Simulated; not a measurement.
# Polymorphs of WF

These are results of an electronic-structure code, DFT PBE, scalar-relativistic, plane waves, PAW, not measurements. Settings: cutoff 420 eV, Γ-centred meshes spaced at most about 0.3 Å⁻¹, and about 0.25 Å⁻¹ or finer for metals (2π included), Gaussian smearing. No spin polarisation.

Formation energies are uncorrected and refer to the elements' standard structures at the same level (F₂ as a molecule).

These are static total energies at zero pressure. Larger cells and other orderings weren't all tried, so the list isn't exhaustive. No dispersion correction is applied, so the spacing and binding between layers, chains or molecules are poorly described (P6_3/mmc at 15.2 Å³/atom, R3m), and this can change margins and order among such cells. These runs have no spin–orbit coupling, which can matter for W. In R3m, F-43m an odd number of electrons in the primitive cell allows no gap without spin; a larger cell or a magnetic state could open one. A magnetic state wasn't ruled out in cells without spin, among them Cmcm, P6_3/mmc at 15.2 Å³/atom, R3m, F-43m, P6_3/mmc at 15.7 Å³/atom.

Invented guesses were relaxed alike, and ends that match in structure were merged. ΔE counts from the first row. Coordination counts F atoms around W (those within 1.25 times the shortest such distance or 1.15 times the sum of covalent radii). The ends were matched against large subsets of the Crystallography Open Database and the Materials Project, so a missing match doesn't prove that a structure is unreported.

```
#                                                     reached from                 type and space group  atoms  Å³/atom  coordination  ΔE (meV/atom)  gap on mesh (eV)  in databases
1                                random cell with space group Cmcm                        Cmcm (No. 63)      8     13.2           W 2              0              0.00      no match
2                                             InSe type (P6_3/mmc)                   P6_3/mmc (No. 194)      8     15.2           W 3             44              0.00      no match
3  close-packed anion layers stacked A, repeated with a shift to B                        R3m (No. 160)      2     16.4           W 1            224              0.00      no match
4                                         zinc blende type (F-43m)         zinc blende, F-43m (No. 216)      2     14.2           W 4           1678              0.00      no match
5                                  nickel arsenide type (P6_3/mmc)  nickel arsenide, P6_3/mmc (No. 194)      4     15.7           W 6           1769              0.00      no match
```

The lowest: Space group Cmcm (No. 63), orthorhombic, a = 10.034 Å, b = 4.516 Å, c = 4.672 Å. W has 2 F at 2.12 Å, 6 W at 2.70–2.87 Å and 2 F at 2.86 Å; F has 2 W at 2.12 Å, 3 F at 2.24–2.26 Å and 1 F at 2.43 Å. Its energy over the elements is −0.77 eV/atom. Whether it is stable depends on the other phases of the system, which aren't compared here. An observed structure of this formula, if there is one, may be missing.

```
W F
1.0
     5.01716   -2.25819    0.00000
     5.01716    2.25819    0.00000
     0.00000    0.00000    4.67196
W F
4 4
Direct
  0.15594 0.49228 0.25000
  0.50772 0.84406 0.25000
  0.84406 0.50772 0.75000
  0.49228 0.15594 0.75000
  0.74985 0.25015 0.98960
  0.25015 0.74985 0.01040
  0.74985 0.25015 0.51040
  0.25015 0.74985 0.48960
```

The second: Space group P6_3/mmc (No. 194), hexagonal, a = 2.807 Å, c = 17.851 Å. W is surrounded by 3 F at 2.22 Å, 1 W at 2.62 Å and 6 W at 2.81 Å; around F lie 3 W at 2.22 Å and 6 F at 2.81 Å. Counting F atoms around W, the first has W 2 and the second has W 3. Cells relaxed within their symmetry can be saddle points.

```
CELL_PARAMETERS angstrom
2.80673 0.00000 0.00000
-1.40337 2.43070 0.00000
0.00000 0.00000 17.85079
ATOMIC_POSITIONS crystal
W 0.33333 0.66667 0.17666
W 0.66667 0.33333 0.67666
W 0.33333 0.66667 0.32334
W 0.66667 0.33333 0.82334
F 0.33333 0.66667 0.59132
F 0.66667 0.33333 0.09133
F 0.33333 0.66667 0.90868
F 0.66667 0.33333 0.40868
```

Some candidate types were left out of the draw beforehand, so a known form may be missing.
